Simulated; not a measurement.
Method: DFT PBE, scalar-relativistic, plane waves, PAW. Settings: cutoff 420 eV, Γ-centred meshes spaced at most about 0.3 Å⁻¹, and about 0.25 Å⁻¹ or finer for metals (2π included), Gaussian smearing. No spin polarisation in the final relaxations.

Temperature and zero-point effects are left out. All come from trial cells, and lower structures may exist.

Question: These unrelaxed guesses for BO are each relaxed within their symmetry. Order them by the energy at which they end, lowest first.
1.

```cif
data_structure
_symmetry_space_group_name_H-M 'F-43m'
_symmetry_Int_Tables_number 216
_cell_length_a 4.0042
_cell_length_b 4.0042
_cell_length_c 4.0042
_cell_angle_alpha 90.000
_cell_angle_beta 90.000
_cell_angle_gamma 90.000
_cell_volume 64.20
loop_
_atom_site_label
_atom_site_type_symbol
_atom_site_symmetry_multiplicity
_atom_site_Wyckoff_symbol
_atom_site_fract_x
_atom_site_fract_y
_atom_site_fract_z
_atom_site_occupancy
B1 B 4 d 0.25000 0.25000 0.75000 1
O1 O 4 a 0.00000 0.00000 0.00000 1
```

2.

```cif
data_structure
_symmetry_space_group_name_H-M 'Fm-3m'
_symmetry_Int_Tables_number 225
_cell_length_a 3.7926
_cell_length_b 3.7926
_cell_length_c 3.7926
_cell_angle_alpha 90.000
_cell_angle_beta 90.000
_cell_angle_gamma 90.000
_cell_volume 54.55
loop_
_atom_site_label
_atom_site_type_symbol
_atom_site_symmetry_multiplicity
_atom_site_Wyckoff_symbol
_atom_site_fract_x
_atom_site_fract_y
_atom_site_fract_z
_atom_site_occupancy
B1 B 4 a 0.00000 0.00000 0.00000 1
O1 O 4 b 0.50000 0.00000 0.00000 1
```

3.

```cif
data_structure
_symmetry_space_group_name_H-M 'Fmmm'
_symmetry_Int_Tables_number 69
_cell_length_a 3.8829
_cell_length_b 4.1299
_cell_length_c 4.4078
_cell_angle_alpha 90.000
_cell_angle_beta 90.000
_cell_angle_gamma 90.000
_cell_volume 70.68
loop_
_atom_site_label
_atom_site_type_symbol
_atom_site_symmetry_multiplicity
_atom_site_Wyckoff_symbol
_atom_site_fract_x
_atom_site_fract_y
_atom_site_fract_z
_atom_site_occupancy
B1 B 4 a 0.00000 0.00000 0.00000 1
O1 O 4 b 0.50000 0.00000 0.00000 1
```

Answer: 1 (ends in F-43m, zinc blende type, 0 meV/atom), 3 (ends in I4/mmm, 198 meV/atom), 2 (ends in Fm-3m, rock salt type, 0.56 eV/atom). Even the lowest end lies +0.23 eV/atom against the elements.

No dispersion correction is applied, so the spacing and binding between layers, chains or molecules are poorly described (I4/mmm), and this can change margins and order among such cells. In F-43m, I4/mmm, Fm-3m an odd number of electrons in the primitive cell allows no gap without spin; a larger cell or a magnetic state could open one. Cells relaxed within their symmetry can be saddle points. Some candidate types were left out of the draw beforehand, so a known form may be missing.

Run times: 3 of the runs behind this (PBE cell relaxation; inputs of 2 atoms) took 21 s to 12 min of wall time each, on one thread of Intel Xeon at 2.5 GHz (Skylake/Cascade Lake). Launch command: `dft run input.yaml --threads 1 --pin off --max-ram 2560MiB --backend cpu --events-out ev --progress --plain --runs-dir out`. The hosts were shared, and the program was a development build.
